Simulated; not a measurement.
Charge transition levels of an In vacancy in zincblende InP

Supercell of 63 atoms (a = 11.756 Å, b = 11.756 Å, c = 11.756 Å, α = 90.00°, β = 90.00°, γ = 90.00°), the single k point (¼, ¼, ¼) without its symmetry partners, the program with PAW and plane waves, without spin–orbit coupling. Each charge state was relaxed with PBEsol; where several starts ran, each row takes the lowest. The valence top and gap of the host come from its small cell on a dense mesh, with the band extrema sought between the mesh points, lined up by the mean potential. Energies hold the monopole and alignment terms (assumed dielectric constant 12.5) and put the Fermi level at the host's valence top.

PBEsol (host gap 0.57 eV):

```
charge  energy less that of q = +1 (eV)  moment (μB)  nearest atoms to the placed atom or the middle of the vacant sites (Å)
   +1*                            0.000  0 (no spin)                                          P 1.98, P 2.30, P 2.31, P 2.31
    0*                           -0.282          1.0                                          P 2.02, P 2.30, P 2.31, P 2.31
    −1                           -0.356          2.0                                          P 2.05, P 2.31, P 2.32, P 2.32
   −2*                           -0.085          1.0                                          P 2.08, P 2.24, P 2.27, P 2.27
    −3                            0.385  0 (no spin)                                          P 2.10, P 2.22, P 2.22, P 2.22
```

**Question.** Where do the PBEsol transition levels lie? A level (q/q′) is [E(q′) − E(q)]/(q − q′).

**Answer.** Among the charges computed, from the valence top: (+1/0) at -0.28 eV (with a starred state), below the gap; (0/−1) at -0.07 eV (with a starred state), below the gap; (−1/−2) at 0.27 eV (with a starred state); (−2/−3) at 0.47 eV (with a starred state).

* the charge sits partly or wholly in a band of the host, so this cell can't place a level with this state, and a match or miss with it says little.

A level within a few tenths of an eV of an edge may be shallow, or near the edge only because that functional's gap is too small. A cell of this size at one k point can't place a shallow carrier.

By PBEsol the host's top filled band at this k point lies 0.19 eV below the valence top and its lowest empty band 0.89 eV above the conduction edge. A charge in those bands shifts the levels by as much, and the point-charge term doesn't apply to it.

A level outside the gap means that one of its two charge states isn't stable for a Fermi level in the gap, in this cell.

Cost: 9 of the runs behind this took 0.8 to 27 s of wall time each (median 14 s), on 4 to 8 threads of AMD EPYC 7R13 or Arm Neoverse V2 (where recorded), plus one NVIDIA GB300 or H100 GPU for 7 of the runs. Among them: PBEsol single point (4 runs), 0.8 to 24 s each on 7 to 8 threads, plus one NVIDIA GB300 GPU for 2 of the runs; PBEsol relaxation (4 runs, 63 atoms), 14 to 27 s each on one NVIDIA H100 GPU, with 4 threads. Launch command of the longest: `dft run in.yaml --threads 4 --pin off --max-ram 42750MiB --runs-dir r --events-out ev --progress --plain --backend cuda --devices 0, --max-vram 37GiB`. Each time covers all that its run computed. Some machines were shared with other jobs. The program was a development build.
